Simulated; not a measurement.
All numbers below come from an electronic-structure code, DFT PBE, scalar-relativistic, plane waves, PAW. Cutoff 420 eV, Γ-centred meshes of about 0.25 Å⁻¹ or finer for metals and 0.3 Å⁻¹ for insulators (2π included), Gaussian smearing. No spin polarisation.

Relaxed structures of LuIn2SiAu2, with energies over the first row. Coordination counts Au, In or Lu atoms around Si (for each partner element, those within 1.25 times its shortest distance or 1.15 times the sum of covalent radii, where it is the nearest in units of that sum or under 1.3; a plus sign parts groups by distance over the sum of covalent radii; the shortest distance is added where it exceeds 1.18 times the sum of covalent radii).

| # | form | sites | V (Å³/atom) | coordination | ΔE (meV/atom) |
| --- | --- | --- | --- | --- | --- |
| 1 | P-4m2 | Lu 1b; In 2g; Si 1a; Au 2g | 21.6 | Si 4+4 | 0 |
| 2 | P-4m2 | Lu 1a; In 1c, 1d; Si 1b; Au 2g | 23.3 | Si 8 | 31 |
| 3 | R3m | Lu 3a; In 3a, 3a; Si 3a; Au 3a, 3a | 25.1 | Si 7 | 65 |
| 4 | R-3m | Lu 3a; In 6c; Si 3b; Au 6c | 22.1 | Si 2+6 | 113 |
| 5 | P4/mmm | Lu 1a; In 2g; Si 1d; Au 2h | 21.5 | Si 8 from 3.0 Å | 136 |

A further structure, relaxed alike:

```yaml
crystal:
  lattice:
    - [4.91945, 0.00000, 0.00000]
    - [-2.45972, 4.26037, 0.00000]
    - [0.00000, 0.00000, 5.96645]
  atoms:
    - { symbol: Lu, position: [0.00000, 0.00000, 0.50000] }
    - { symbol: In, position: [0.33333, 0.66667, 0.78399] }
    - { symbol: In, position: [0.66667, 0.33333, 0.21601] }
    - { symbol: Si, position: [0.00000, 0.00000, 0.00000] }
    - { symbol: Au, position: [0.33333, 0.66667, 0.28236] }
    - { symbol: Au, position: [0.66667, 0.33333, 0.71764] }
```

Task: Where does it fall in the ranking, and at what energy?

Result: It falls between rows 3 and 4, 98 meV/atom above row 1, with space group P-3m1 (No. 164) and 20.8 Å³/atom. Counting Au, In or Lu atoms around Si, this cell has Si 2+6 and row 1 has Si 4+4. Around Lu lie 2 Si at 2.98 Å, 6 Au at 3.12 Å and 6 In at 3.31 Å; around In lie 5 Au at 2.87–2.99 Å, 3 Si at 3.12 Å and 3 Lu at 3.31 Å; around Si lie 2 Lu at 2.98 Å, 6 In at 3.12 Å and 6 Au at 3.30 Å; Au is surrounded by 5 In at 2.87–2.99 Å, 3 Lu at 3.12 Å and 3 Si at 3.30 Å.

For metals, differences of a few meV/atom aren't resolved. These runs have no spin–orbit coupling, which can matter for Au. Row 1 has imaginary phonons (to 29i cm⁻¹ on its k mesh, which matters in a metal), so it may be a saddle point. A kick in its own cell came back all the same. Other cells relaxed within their symmetry can be saddle points.

Wall-clock times, where recorded: PBE cell relaxation (6 runs, 6 atoms), 14 s to 8.3 min each on one thread; PBE phonon run, 6.8 min on 3 threads. They ran on AMD EPYC 9R45 (Zen 5). Launch command of the longest: `dft run input.yaml --threads 1 --pin off --max-ram 2560MiB --backend cpu --events-out ev --progress --plain --runs-dir out`. The times give a sense of scale, and aren't a controlled comparison. The hosts were shared, so the times are rough. The program was a development build.
